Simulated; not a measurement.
Runs of the program on TiSe. Symmetry: F-43m, No. 216, cubic system. The conventional cell has a = 6.206 Å, b = 6.206 Å, c = 6.206 Å, α = 90.00°, β = 90.00°, γ = 90.00°. Ti (site symmetry -43m) has 4 Se at 2.69 Å as nearest neighbours. Se (site symmetry -43m) is surrounded by 4 Ti at 2.69 Å. The cell comes from a database or a generator and needn't be the stable form of this composition.

| task | level | potentials or basis | k mesh | cutoff (eV) | smearing | basis error allowed | gap on the mesh (eV) | pressure (GPa) |
| --- | --- | --- | --- | --- | --- | --- | --- | --- |
| phonons | PBEsol | all-electron PAW datasets made for the crystal | 8 × 8 × 8 | 200 | fermi-dirac 0.05 eV | - | none | - |
| single point | PBE | all-electron LAPW, scalar-relativistic | 5 × 5 × 5 | 217 | fermi-dirac 0.04 eV | 0.002 eV/atom | none | -10.0 |
| phonons | PBE | all-electron LAPW, scalar-relativistic | 8 × 8 × 8 | 233 | fermi-dirac 0.05 eV | 0.002 eV/atom | none | - |
| elastic constants | PBE | all-electron LAPW, scalar-relativistic | 6 × 6 × 6 | 233 | fermi-dirac 0.05 eV | 0.002 eV/atom | none | (a) |

Alike in all rows: no spin polarisation; cell as given.

Q: Estimate the missing entries.

A: (a) -9.8.

Caveats: a metal's response needs a denser mesh (some runs); the k mesh is thin for a metal, which can move the energy by tens of meV per atom (some runs); the cell is more than 3 GPa from zero pressure, which shifts response properties (some runs); elastic constants of metals need much finer meshes, so these are rough (some runs).

A k mesh can miss the band edges, and the runs leave out spin-orbit coupling on Se.

A gap of «none» marks a metal or a gap under the smearing width.

The runs don't all hold the same shells in valence.

Wall-clock times: PBE single point (2 atoms), 5 s; PBEsol phonon run, 34 s; PBE elastic-constant run (2 atoms), 78 s; PBE phonon run, 79 s. They ran on one thread of Arm Neoverse V1. Launch command: `dft run input.yaml --threads 1 --pin off --max-ram 3072MiB --backend cpu --events-out ev --progress --plain --runs-dir out`. This isn't a like-for-like benchmark. The hosts were shared, so the times are rough. The program was a development build.
